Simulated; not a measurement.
This is a relaxation of cell and atoms with the program on Ga2AsN as one 4-atom ordering (R3m) on the zincblende lattice; the level of theory is PBE. The starting cell was estimated from covalent radii.

Input (YAML):
```yaml
crystal:
  lattice:
    - [1.7130098268, 0.9890066846, 5.5946666667]
    - [-1.7130098268, 0.9890066846, 5.5946666667]
    - [0.0, -1.9780133692, 5.5946666667]
  atoms:
    - { symbol: "N", position: [0.0, 0.0, 0.0] }
    - { symbol: As, position: [0.5, 0.5, 0.5] }
    - { symbol: Ga, position: [0.625, 0.625, 0.625] }
    - { symbol: Ga, position: [0.125, 0.125, 0.125] }
kpoints:
  mp_grid: { grid: [8, 8, 8] }
hamiltonian:
  xc: pbe
scf:
  occupations: { method: fermi_dirac, width: 0.02 }
relax:
  f_tol: 0.005
  cell: {}
```

The output, standing remarks left out:
```
Functional definition: PBE
Crystal: 4 atoms, lattice volume = 56.870 Å³
Basis set: ecut = 420 eV, 1105 PW (Γ), FFT grids on a1−a3, a2−a3, a3
Bands: 28, of which v1, the nominal top of the filled ones, is band 23 counted from 1 (22 counted from 0)
Symmetry: 6 space group operations
Space group: R3m (ITA 160)
k-points: 65 of 512 (time reversal used)
SCF 1 converged in 7 iterations: F = -12803.814060 eV  dr2 = 5.79e-8
relax step 1: F+E_penalty+E_count = -12803.81405989 eV  max|allowed force component| = 6.203e0 eV/Å  Δτ_max = 0.0000 Å  P = +37.979 GPa  Ω = 56.870 Å³
SCF 2 converged in 7 iterations: F = -12806.070434 eV  dr2 = 1.64e-7
relax step 2: F+E_penalty+E_count = -12806.07043417 eV  max|allowed force component| = 1.771e0 eV/Å  Δτ_max = 0.1942 Å  P = +8.730 GPa  Ω = 64.328 Å³
SCF 3 converged in 7 iterations: F = -12806.304780 eV  dr2 = 3.46e-8
relax step 3: F+E_penalty+E_count = -12806.30477978 eV  max|allowed force component| = 3.519e-1 eV/Å  Δτ_max = 0.0914 Å  P = +2.121 GPa  Ω = 67.357 Å³
SCF 4 converged in 6 iterations: F = -12806.324204 eV  dr2 = 3.79e-8
relax step 4: F+E_penalty+E_count = -12806.32420419 eV  max|allowed force component| = 1.668e-1 eV/Å  Δτ_max = 0.0209 Å  P = +0.310 GPa  Ω = 68.839 Å³
SCF 5 converged in 5 iterations: F = -12806.325282 eV  dr2 = 3.65e-7
relax step 5: F+E_penalty+E_count = -12806.32528242 eV  max|allowed force component| = 6.829e-2 eV/Å  Δτ_max = 0.0069 Å  P = +0.121 GPa  Ω = 68.960 Å³
SCF 6 converged in 5 iterations: F = -12806.325593 eV  dr2 = 1.55e-7
relax step 6: F+E_penalty+E_count = -12806.32559306 eV  max|allowed force component| = 6.594e-3 eV/Å  Δτ_max = 0.0042 Å  P = +0.018 GPa  Ω = 69.019 Å³
SCF 7 converged in 5 iterations: F = -12806.325589 eV  dr2 = 2.04e-10
relax step 7: F+E_penalty+E_count = -12806.32558895 eV  max|allowed force component| = 7.101e-4 eV/Å  Δτ_max = 0.0004 Å  P = +0.002 GPa  Ω = 69.027 Å³
SCF 8 converged in 8 iterations: F = -12806.362207 eV  dr2 = 3.45e-11
relax step 8: F+E_penalty+E_count = -12806.36220730 eV  max|allowed force component| = 9.956e-3 eV/Å  Δτ_max = 0.0000 Å  P = +0.662 GPa  Ω = 69.027 Å³  (SCF on a basis re-selected at this cell)
SCF 9 converged in 5 iterations: F = -12806.362784 eV  dr2 = 5.98e-8
relax step 9: F+E_penalty+E_count = -12806.36278401 eV  max|allowed force component| = 7.097e-3 eV/Å  Δτ_max = 0.0012 Å  P = +0.142 GPa  Ω = 69.416 Å³
SCF 10 converged in 5 iterations: F = -12806.362704 eV  dr2 = 6.36e-9
relax step 10: F+E_penalty+E_count = -12806.36270429 eV  max|allowed force component| = 1.882e-3 eV/Å  Δτ_max = 0.0007 Å  P = +0.001 GPa  Ω = 69.538 Å³
SCF 11 converged in 6 iterations: F = -12806.363245 eV  dr2 = 5.84e-12
relax step 11: F+E_penalty+E_count = -12806.36324474 eV  max|allowed force component| = 1.861e-3 eV/Å  Δτ_max = 0.0000 Å  P = +0.000 GPa  Ω = 69.538 Å³  (SCF on a basis re-selected at this cell)
Free energy (F): -12806.363245 eV
Internal energy: -12806.362156 eV  (E = F + TS)
E sigma→0 (E₀):  -12806.362700 eV
Entropy (-TS):   -0.001089 eV (-0.272 meV/atom)
Fermi energy:    9.293283 eV
--- Forces (eV/Å), atoms counted from 1 ---
  atom   1  N       0.00000      0.00000      0.00153
  atom   2  As      0.00000      0.00000    -0.00025
  atom   3  Ga      0.00000      0.00000      0.00058
  atom   4  Ga      0.00000      0.00000    -0.00186
--- Stress (GPa, compression-positive) ---
       -0.000771       0.000000       0.000000
        0.000000      -0.000771       0.000000
        0.000000       0.000000       0.002164
  P = ⅓ Tr σ = 0.0002 GPa (0.002 kbar)
--- Relaxed structure (9 steps of the walk, 9 accepted, 2 SCFs on fresh bases) ---
  F+E_penalty+E_count = -12806.36324474 eV   max|allowed force component| = 1.861e-3 eV/Å
  cell:  # Å, volume = 69.5376 Å³
    - [1.815442, 1.048146, 6.090659]
    - [-1.815442, 1.048146, 6.090659]
    - [0.000000, -2.096292, 6.090659]
  atoms:
    - { symbol: N, position: [0.000825, 0.000825, 0.000825] }
    - { symbol: As, position: [0.502278, 0.502278, 0.502278] }
    - { symbol: Ga, position: [0.638523, 0.638523, 0.638523] }
    - { symbol: Ga, position: [0.108374, 0.108374, 0.108374] }
```

In 9 steps the volume changed by +22.3 %; between the first SCF and the last, each on a basis chosen for its cell, the energy fell by 637 meV an atom. Final cell: the symmetry is R3m (No. 160, trigonal); a = 3.631 Å, c = 18.272 Å in the conventional setting, 17.38 Å³ an atom. N is surrounded by 4 Ga at 1.97–2.16 Å; As is surrounded by 4 Ga at 2.37–2.49 Å; Ga is surrounded by 3 N at 2.16 Å and 1 As at 2.49 Å; Ga is surrounded by 1 N at 1.97 Å and 3 As at 2.37 Å.

Computed, not measured; no magnetism was allowed, and whether the structure is a known phase isn't checked.

Overlapping bands make a metal at that level, for which these meshes are coarse; small forces, stresses and energy differences are uncertain. A small overlap in a semilocal functional can be an artefact that a hybrid or GW lifts.

Wall time of the runs with 4 atoms in the input: PBE band structure, 5.8 s; PBE relaxation, 44 s. They ran on 2 threads (processor not recorded). Each time covers all that its run computed. The program was a development build.
